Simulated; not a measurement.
# ThCo5 (CaCu5 type): how the settings move a calculation

How sensitive is a calculation of ThCo5 (CaCu5 type) to its settings? A reference run comes first, then three runs with altered input.

Program: an electronic-structure code. Level of theory: reference: DFT PBE, scalar-relativistic, plane waves, PAW. These are calculated values, not measurements.

8 further runs of the same task are left out: 1 that didn't finish, 7 set aside as unsound or not needed.

### Step 1. The starting structure

Symmetry: P6/mmm, No. 191, hexagonal system. Conventional cell: a = 5.056 Å, b = 5.056 Å, c = 3.913 Å, α = 90.00°, β = 90.00°, γ = 120.00°. Around Th (site symmetry 6/mmm) lie 18 Co at 2.92 to 3.20 Å. Co (site symmetry -6m2) is surrounded by 6 Co at 2.44 Å. Co (site symmetry mmm) has 8 Co at 2.44 to 2.53 Å as nearest neighbours.

Coordinates:

```cif
data_structure
_symmetry_space_group_name_H-M 'P6/mmm'
_symmetry_Int_Tables_number 191
_cell_length_a 5.0555
_cell_length_b 5.0555
_cell_length_c 3.9125
_cell_angle_alpha 90.000
_cell_angle_beta 90.000
_cell_angle_gamma 120.000
_cell_volume 86.60
loop_
_atom_site_label
_atom_site_type_symbol
_atom_site_symmetry_multiplicity
_atom_site_Wyckoff_symbol
_atom_site_fract_x
_atom_site_fract_y
_atom_site_fract_z
_atom_site_occupancy
Th1 Th 1 a 0.00000 0.00000 0.00000 1
Co1 Co 2 c 0.33333 0.66667 0.00000 1
Co2 Co 3 g 0.50000 0.00000 0.50000 1
```

### Step 2. Baseline

Input file input.yaml:

```yaml
crystal:
  lattice:
    - [5.0555184537, -1.0e-10, 0.0]
    - [-2.5277592268, 4.3782074103, 0.0]
    - [0.0, 0.0, 3.912531673]
  atoms:
    - { symbol: Th, position: [0.0, 0.0, 0.0] }
    - { symbol: Co, position: [0.3333333333, 0.6666666667, 0.0], spin: 1.56 }
    - { symbol: Co, position: [0.6666666667, 0.3333333333, 0.0], spin: 1.56 }
    - { symbol: Co, position: [0.5, 0.0, 0.5], spin: 1.61 }
    - { symbol: Co, position: [0.5, 0.5, 0.5], spin: 1.61 }
    - { symbol: Co, position: [0.0, 0.5, 0.5], spin: 1.61 }
basis:
  ecutwfc: 420
  ecutrho_ratio: 4
kpoints:
  mp_grid: { grid: [6, 6, 8] }
hamiltonian:
  xc: pbe
scf:
  occupations: { method: gaussian, width: 0.05 }
  lower_state_search: "off"
output:
  forces: true
  stress: true
  eigenvalues: true
  populations: true
magnetization:
  spin_polarized: true
relax:
  f_tol: 0.015
  max_steps: 40
  cell: { stress_tol: 0.15, fix: [volume] }
checkpoint:
  read: start.run
  write: ck
  compress: false
  write_wavefunctions: false
  write_every: 100000
```

Run with:

```sh
$ dft run input.yaml --threads 8 --pin off --max-ram 12288MiB --backend cpu --events-out ev --progress --plain --runs-dir out
```

From the output:

```text
[...]
Basis set: ecut = 420 eV, 1711 PW (Γ), exchange–correlation on 72×72×54 points (8 copies of the dense FFT grid, shifted against one another)
[...]
Magnetic group: BNS 191.233 (UNI 1463), of the structure as read, at distance tolerance 4.4e-5 Å
k-points: 35 of 288
[...]
SCF iter   1: F=—  HF=-38865.192973 eV  |F-HF|=—  |Δ(HF+E_count)|=         —  Δρ=3.35e-6 (↑1.68e-6 ↓3.35e-6)  dr2=1.36e-8  dr2_m=1.07e-9  M=6.453 μB ∫|m|=8.040 μB  β_m=0.30  ethr=7.00e-8  ⟨swp⟩=4.0  Hψ=27646  notcnv=0
[...]
preconditioner: auto → Kerker (q_TF=auto, 2.780 Å⁻¹)  [metal: Δε(μ)=0.008 eV  Ē_g=6.016 eV  σ=0.050 eV  W_gap=0.09  n_scr=26 (ndim 8)  ℏωp=29.6 eV  f_vac=0.000  D(μ)=8.17/eV (n_scr^D=118)]
[...]
SCF iter   2: F=-38865.192973 eV  HF=-38865.192973 eV  |F-HF|=6.27e-8  |Δ(HF+E_count)|=   1.12e-8  Δρ=7.79e-6 (↑2.25e-6 ↓7.79e-6)  dr2=6.96e-8  dr2_m=6.72e-9  M=6.453 μB ∫|m|=8.040 μB  ethr=1.41e-11  ⟨swp⟩=7.5  Hψ=17400  notcnv=0
[...]
relax step   1: F+E_penalty+E_count = -38865.19297334 eV  Δ(F+E_penalty+E_count) = +0.000e0 eV  max|allowed force component| = 9.098e-17 eV/Å  Δτ_max = 0.0000 Å  P = -1.918 GPa  Ω = 86.600 Å³  fix = [volume]  reactions: volume -1.918 GPa  (2 SCF iters, dr2 thr
Basis set: ecut = 420 eV, 1699 PW (Γ), exchange–correlation on 72×72×54 points (8 copies of the dense FFT grid, shifted against one another)
[...]
relax step   2: F+E_penalty+E_count = -38865.21994555 eV  Δ(F+E_penalty+E_count) = -2.697e-2 eV  max|allowed force component| = 2.467e-17 eV/Å  Δτ_max = 0.0000 Å  P = -2.302 GPa  Ω = 86.600 Å³  energy of the carried Pulay correction = +2.547e-5 eV  fix = [volu
Basis set: ecut = 420 eV, 1675 PW (Γ), exchange–correlation on 72×72×54 points (8 copies of the dense FFT grid, shifted against one another)
[...]
relax step   3: F+E_penalty+E_count = -38865.23871034 eV  Δ(F+E_penalty+E_count) = -1.876e-2 eV  max|allowed force component| = 8.172e-17 eV/Å  Δτ_max = 0.0000 Å  P = -2.877 GPa  Ω = 86.600 Å³  energy of the carried Pulay correction = +7.274e-5 eV  fix = [volu
[...]
relax step   4: F+E_penalty+E_count = -38865.23891515 eV  Δ(F+E_penalty+E_count) = -2.048e-4 eV  max|allowed force component| = 9.175e-17 eV/Å  Δτ_max = 0.0000 Å  P = -2.826 GPa  Ω = 86.600 Å³  energy of the carried Pulay correction = +6.772e-5 eV  fix = [volu
[...]
SCF iter   9: F=—  HF=-38865.239552 eV  |F-HF|=—  |Δ(HF+E_count)|=   3.67e-9  Δρ=5.65e-6 (↑1.10e-6 ↓5.65e-6)  dr2=3.38e-8  dr2_m=4.36e-9  M=6.237 μB ∫|m|=7.936 μB  β_m=0.97  ethr=9.28e-12  ⟨swp⟩=2.0  Hψ=5843  notcnv=0  recentre
SCF iter  10: F=-38865.239552 eV  HF=-38865.239552 eV  |F-HF|=2.91e-11  |Δ(HF+E_count)|=  9.97e-10  Δρ=4.47e-7 (↑1.90e-7 ↓4.47e-7)  dr2=1.14e-10  dr2_m=3.88e-11  M=6.237 μB ∫|m|=7.936 μB  ethr=1.00e-12  ⟨swp⟩=3.0  Hψ=14363  notcnv=0
[...]
relax step   5: F+E_penalty+E_count = -38865.23955222 eV  Δ(F+E_penalty+E_count) = -6.371e-4 eV  max|allowed force component| = 1.110e-16 eV/Å  Δτ_max = 0.0000 Å  P = -2.796 GPa  Ω = 86.600 Å³  fix = [volume]  reactions: volume -2.796 GPa  stress off target by
[...]
SCF converged after 10 iterations
Magnetization: 6.2371 μB (51.6186 up, 45.3814 down)
[...]
Free energy (F): -38865.239552 eV
[...]
E sigma→0 (E₀):  -38865.233319 eV
[...]
Fermi energy:    17.373003 eV
[...]
  P = ⅓ Tr σ = -2.7960 GPa (-27.960 kbar)
[...]
--- Relaxed structure (4 steps of the walk, 4 accepted, 1 SCFs on fresh bases) ---
[...]
```

Run time: 21 s. Hardware: 8 threads of Arm Neoverse V1, shared host; peak memory 0.8 GiB.

### Step 3. Changed: xc lda, preconditioner kerker, lower_state_search left out

Input file input.yaml:

```yaml
crystal:
  lattice:
    - [4.978501353828, -7.766601709153e-11, 0.0]
    - [-2.489250676847, 4.311508645229, 0.0]
    - [0.0, 0.0, 4.034521249128]
  atoms:
    - { symbol: Th, position: [3.06243823685e-35, 1.336471553163e-35, 0.0] }
    - { symbol: Co, position: [0.3333333333333, 0.6666666666667, 0.0], spin: 1.5 }
    - { symbol: Co, position: [0.6666666666667, 0.3333333333333, 0.0], spin: 1.5 }
    - { symbol: Co, position: [0.5, -1.615587133893e-27, 0.5], spin: 1.5 }
    - { symbol: Co, position: [0.5, 0.5, 0.5], spin: 1.5 }
    - { symbol: Co, position: [2.775557561563e-17, 0.5, 0.5], spin: 1.5 }
basis:
  ecutwfc: 420
  ecutrho_ratio: 4
kpoints:
  mp_grid: { grid: [6, 6, 8] }
hamiltonian:
  xc: lda
scf:
  occupations: { method: gaussian, width: 0.05 }
  mixing: { preconditioner: kerker }
output:
  forces: true
  stress: true
  write_density: true
  write_potential: true
  elf: true
  volumetric_format: npy
magnetization:
  spin_polarized: true
```

Run with:

```sh
$ dft run input.yaml --threads 8 --pin off --max-ram 12288MiB --backend cpu --events-out ev --progress --plain --runs-dir out
```

The program printed (excerpt; [...] marks lines left out):

```text
Warning: RAYON_NUM_THREADS=8 ignored (pool sized by the plan → 8); use --threads N
[...]
Pseudopotentials: kind: paw
Pseudopotential: Th, paw, valence charge 12, recommended cutoff 420 eV (normal), Th.paw
Pseudopotential: Co, paw, valence charge 17, recommended cutoff 420 eV (normal), Co.paw
Functional definition: SPW92
[...]
Crystal: 6 atoms, lattice volume = 86.600 Å³
Basis set: ecut = 420 eV, 1675 PW (Γ)
Bands: 63, of which v1, the nominal top of the filled ones, is band 49 counted from 1 (48 counted from 0)
Symmetry: 24 space group operations
Space group: P6/mmm (ITA 191), of the structure as read, at distance tolerance 4.4e-5 Å
Magnetic group: BNS 191.233 (UNI 1463), of the structure as read, at distance tolerance 4.4e-5 Å
k-points: 35 of 288
[...]
Starting moments: Σ|m| = 7.5 μB on 5 of 6 sites
[...]
spin=Collinear: Kerker preconditioning applied to the charge; magnetization (m = ρ↑ − ρ↓) channel mixes plain (no charge-response kernel on spin).
SCF iter   1: F=—  HF=-38188.010932 eV  |F-HF|=—  |Δ(HF+E_count)|=         —  Δρ=9.62e-2 (↑7.32e-2 ↓9.62e-2)  dr2=1.50e1  dr2_m=1.72e-1  M=6.883 μB ∫|m|=7.452 μB  β_m=0.30  ethr=3.10e-3  ⟨swp⟩=4.8  Hψ=12782  notcnv=0  defer=3
[...]
SCF iter  16: F=-38186.632385 eV  HF=-38186.632385 eV  |F-HF|=3.79e-8  |Δ(HF+E_count)|=   6.43e-9  Δρ=5.01e-6 (↑2.97e-6 ↓5.01e-6)  dr2=3.96e-8  dr2_m=1.43e-9  M=5.958 μB ∫|m|=7.188 μB  ethr=6.83e-11  ⟨swp⟩=12.0  Hψ=29690  notcnv=0
[...]
SCF converged after 16 iterations
Magnetization: 5.9576 μB (51.4788 up, 45.5212 down)
Absolute magnetization: 7.1887 μB (∫|ρ↑−ρ↓|, with the PAW one-centre terms)
Spin contamination: 0.2042 ħ² per cell (⟨S²⟩ above its minimum at these occupations)
Per-site moments (μB) at R_I (Å): [(-0.17149742588462588, 1.1856648774273097), (1.2371482467663901, 1.0217015256393334), (1.2371482467663897, 1.0217015256393331), (1.3600500142101084, 1.0217015256393331), (1.3600500142101093, 1.0217015256393334), (1.3600500142101082, 1.0217015256393334)]
Free energy (F): -38186.632385 eV
[...]
E sigma→0 (E₀):  -38186.626174 eV
Entropy (-TS):   -0.012422 eV (-2.070 meV/atom)
Fermi energy:    16.943568 eV
[...]
--- Forces (eV/Å), atoms counted from 1 ---
  atom   1  Th     0.00000000    -0.00000000     0.00000000
  atom   2  Co    -0.00000000     0.00000000     0.00000000
  atom   3  Co     0.00000000    -0.00000000     0.00000000
  atom   4  Co    -0.00000000    -0.00000000     0.00000000
  atom   5  Co    -0.00000000     0.00000000     0.00000000
  atom   6  Co     0.00000000     0.00000000     0.00000000
[...]
--- Stress (GPa, compression-positive) ---
      -15.841945       0.000000       0.000000
       -0.000000     -15.841945       0.000000
        0.000000       0.000000     -16.229500
  P = ⅓ Tr σ = -15.9711 GPa (-159.711 kbar)
--- Band table (eV; the first three rows and the last of 70) ---
[...]
```

It took 8.4 s on 8 threads of Arm Neoverse V1, shared host; peak memory 0.78 GiB.

Total energies don't compare across a change of functional; the pressure goes from -2.8 to -16.0 GPa and the absolute moment goes from 7.94 to 7.19 μB. The search for lower states changed too.

### Step 4. Changed: occupations.method cold, occupations.width 0.1, mixing.algorithm broyden, mixing.beta 0.9, preconditioner resta, lower_state_search left out

Input file input.yaml:

```yaml
crystal:
  lattice:
    - [4.978501353828, -7.766601709153e-11, 0.0]
    - [-2.489250676847, 4.311508645229, 0.0]
    - [0.0, 0.0, 4.034521249128]
  atoms:
    - { symbol: Th, position: [3.06243823685e-35, 1.336471553163e-35, 0.0] }
    - { symbol: Co, position: [0.3333333333333, 0.6666666666667, 0.0], spin: 1.5 }
    - { symbol: Co, position: [0.6666666666667, 0.3333333333333, 0.0], spin: 1.5 }
    - { symbol: Co, position: [0.5, -1.615587133893e-27, 0.5], spin: 1.5 }
    - { symbol: Co, position: [0.5, 0.5, 0.5], spin: 1.5 }
    - { symbol: Co, position: [2.775557561563e-17, 0.5, 0.5], spin: 1.5 }
basis:
  ecutwfc: 420
  ecutrho_ratio: 4
kpoints:
  mp_grid: { grid: [6, 6, 8] }
hamiltonian:
  xc: pbe
scf:
  occupations: { method: cold, width: 0.1 }
  mixing: { algorithm: broyden, beta: 0.9, preconditioner: resta }
output:
  forces: true
  stress: true
magnetization:
  spin_polarized: true
```

Run with:

```sh
$ dft run input.yaml --threads 8 --pin off --max-ram 12288MiB --backend cpu --events-out ev --progress --plain --runs-dir out
```

The program printed (excerpt; [...] marks lines left out):

```text
Warning: RAYON_NUM_THREADS=8 ignored (pool sized by the plan → 8); use --threads N
[...]
Pseudopotentials: kind: paw
Pseudopotential: Th, paw, valence charge 12, recommended cutoff 420 eV (normal), Th.paw
Pseudopotential: Co, paw, valence charge 17, recommended cutoff 420 eV (normal), Co.paw
Functional definition: PBE
[...]
Crystal: 6 atoms, lattice volume = 86.600 Å³
Basis set: ecut = 420 eV, 1675 PW (Γ), exchange–correlation on 72×72×54 points (8 copies of the dense FFT grid, shifted against one another)
Bands: 63, of which v1, the nominal top of the filled ones, is band 49 counted from 1 (48 counted from 0)
Symmetry: 24 space group operations
Space group: P6/mmm (ITA 191), of the structure as read, at distance tolerance 4.4e-5 Å
Magnetic group: BNS 191.233 (UNI 1463), of the structure as read, at distance tolerance 4.4e-5 Å
k-points: 35 of 288
[...]
Starting moments: Σ|m| = 7.5 μB on 5 of 6 sites
[...]
Per-site moments (μB) at R_I (Å): [(-0.21497479647114884, 1.1856648774273097), (1.3200825716641442, 1.0217015256393334), (1.3200825716641442, 1.0217015256393331), (1.4653372697115479, 1.0217015256393331), (1.4653372697115477, 1.0217015256393334), (1.4653372697115474, 1.0217015256393334)]
Free energy (F): -38865.235598 eV
[...]
E sigma→0 (E₀):  -38865.236522 eV
Entropy (-TS):   0.002773 eV (0.462 meV/atom)
Fermi energy:    17.365112 eV
[...]
--- Forces (eV/Å), atoms counted from 1 ---
  atom   1  Th     0.00000000     0.00000000     0.00000000
  atom   2  Co    -0.00000000     0.00000000     0.00000000
  atom   3  Co     0.00000000    -0.00000000     0.00000000
  atom   4  Co     0.00000000    -0.00000000     0.00000000
  atom   5  Co    -0.00000000     0.00000000     0.00000000
  atom   6  Co    -0.00000000     0.00000000     0.00000000
[...]
--- Stress (GPa, compression-positive) ---
       -2.991305       0.000000       0.000000
       -0.000000      -2.991305       0.000000
        0.000000       0.000000      -2.716417
  P = ⅓ Tr σ = -2.8997 GPa (-28.997 kbar)
```

Run time: 11 s. Hardware: 8 threads of Arm Neoverse V1, shared host; peak memory 0.81 GiB.

Changing the smearing, mixing and search for lower states moves the energy by -0.5 meV/atom (σ→0 values).

### Step 5. Variant: xc_grid 3, lower_state_search left out

Input file input.yaml:

```yaml
crystal:
  lattice:
    - [4.978501353828, -7.766601709153e-11, 0.0]
    - [-2.489250676847, 4.311508645229, 0.0]
    - [0.0, 0.0, 4.034521249128]
  atoms:
    - { symbol: Th, position: [3.06243823685e-35, 1.336471553163e-35, 0.0] }
    - { symbol: Co, position: [0.3333333333333, 0.6666666666667, 0.0], spin: 1.5 }
    - { symbol: Co, position: [0.6666666666667, 0.3333333333333, 0.0], spin: 1.5 }
    - { symbol: Co, position: [0.5, -1.615587133893e-27, 0.5], spin: 1.5 }
    - { symbol: Co, position: [0.5, 0.5, 0.5], spin: 1.5 }
    - { symbol: Co, position: [2.775557561563e-17, 0.5, 0.5], spin: 1.5 }
basis:
  ecutwfc: 420
  ecutrho_ratio: 4
  xc_grid: 3
kpoints:
  mp_grid: { grid: [6, 6, 8] }
hamiltonian:
  xc: pbe
scf:
  occupations: { method: gaussian, width: 0.05 }
output:
  forces: true
  stress: true
magnetization:
  spin_polarized: true
```

Run with:

```sh
$ dft run input.yaml --threads 8 --pin off --max-ram 12288MiB --backend cpu --events-out ev --progress --plain --runs-dir out
```

The program printed (excerpt; [...] marks lines left out):

```text
Warning: RAYON_NUM_THREADS=8 ignored (pool sized by the plan → 8); use --threads N
[...]
Pseudopotentials: kind: paw
Pseudopotential: Th, paw, valence charge 12, recommended cutoff 420 eV (normal), Th.paw
Pseudopotential: Co, paw, valence charge 17, recommended cutoff 420 eV (normal), Co.paw
Functional definition: PBE
[...]
Crystal: 6 atoms, lattice volume = 86.600 Å³
Basis set: ecut = 420 eV, 1675 PW (Γ), exchange–correlation on 108×108×81 points (27 copies of the dense FFT grid, shifted against one another)
Bands: 63, of which v1, the nominal top of the filled ones, is band 49 counted from 1 (48 counted from 0)
Symmetry: 24 space group operations
Space group: P6/mmm (ITA 191), of the structure as read, at distance tolerance 4.4e-5 Å
Magnetic group: BNS 191.233 (UNI 1463), of the structure as read, at distance tolerance 4.4e-5 Å
k-points: 35 of 288
[...]
Starting moments: Σ|m| = 7.5 μB on 5 of 6 sites
[...]
Per-site moments (μB) at R_I (Å): [(-0.2135637770657313, 1.1856648774273097), (1.3284783111352598, 1.0217015256393334), (1.3284783111352594, 1.0217015256393331), (1.4700501628892766, 1.0217015256393331), (1.4700501628892766, 1.0217015256393334), (1.4700501628892775, 1.0217015256393334)]
Free energy (F): -38865.239569 eV
[...]
E sigma→0 (E₀):  -38865.233336 eV
Entropy (-TS):   -0.012466 eV (-2.078 meV/atom)
Fermi energy:    17.373001 eV
[...]
--- Forces (eV/Å), atoms counted from 1 ---
  atom   1  Th     0.00000000    -0.00000000     0.00000000
  atom   2  Co    -0.00000000     0.00000000     0.00000000
  atom   3  Co     0.00000000    -0.00000000     0.00000000
  atom   4  Co     0.00000000    -0.00000000     0.00000000
  atom   5  Co     0.00000000     0.00000000     0.00000000
  atom   6  Co     0.00000000     0.00000000     0.00000000
[...]
--- Stress (GPa, compression-positive) ---
       -2.849225      -0.000000       0.000000
       -0.000000      -2.849225       0.000000
        0.000000       0.000000      -2.689761
  P = ⅓ Tr σ = -2.7961 GPa (-27.961 kbar)
```

Run time: 8.2 s. Hardware: 8 threads of Arm Neoverse V1, shared host; peak memory 0.81 GiB.

Changing the numerical grids and search for lower states hardly moves the energy: 0.0 meV/atom.

### Step 6. Comparison

```
                                                                                                                                            run     ending        energy change  pressure (GPa)  gap (eV)  abs. moment (μB)  force (eV/Å)  cycles   time
                                                                                                                                      reference  converged                    0            -2.8      0.00              7.94          0.00       -   21 s
                                                                                  1: xc lda, preconditioner kerker, lower_state_search left out  converged       not comparable           -16.0      0.00              7.19          0.00      16  8.4 s
2: occupations.method cold, occupations.width 0.1, mixing.algorithm broyden, mixing.beta 0.9, preconditioner resta, lower_state_search left out  converged  -0.5 meV/atom (σ→0)            -2.9      0.00              7.91          0.00      22   11 s
                                                                                                      3: xc_grid 3, lower_state_search left out  converged         0.0 meV/atom            -2.8      0.00              7.94          0.00      17  8.2 s
```

Times don't compare one to one where runs were asked for different outputs or read a saved state (see the inputs); cycles may leave out searches for a lower state.

**Reading.** The pressure spans -16.0 to -2.8 GPa over the reference and the converged variants.
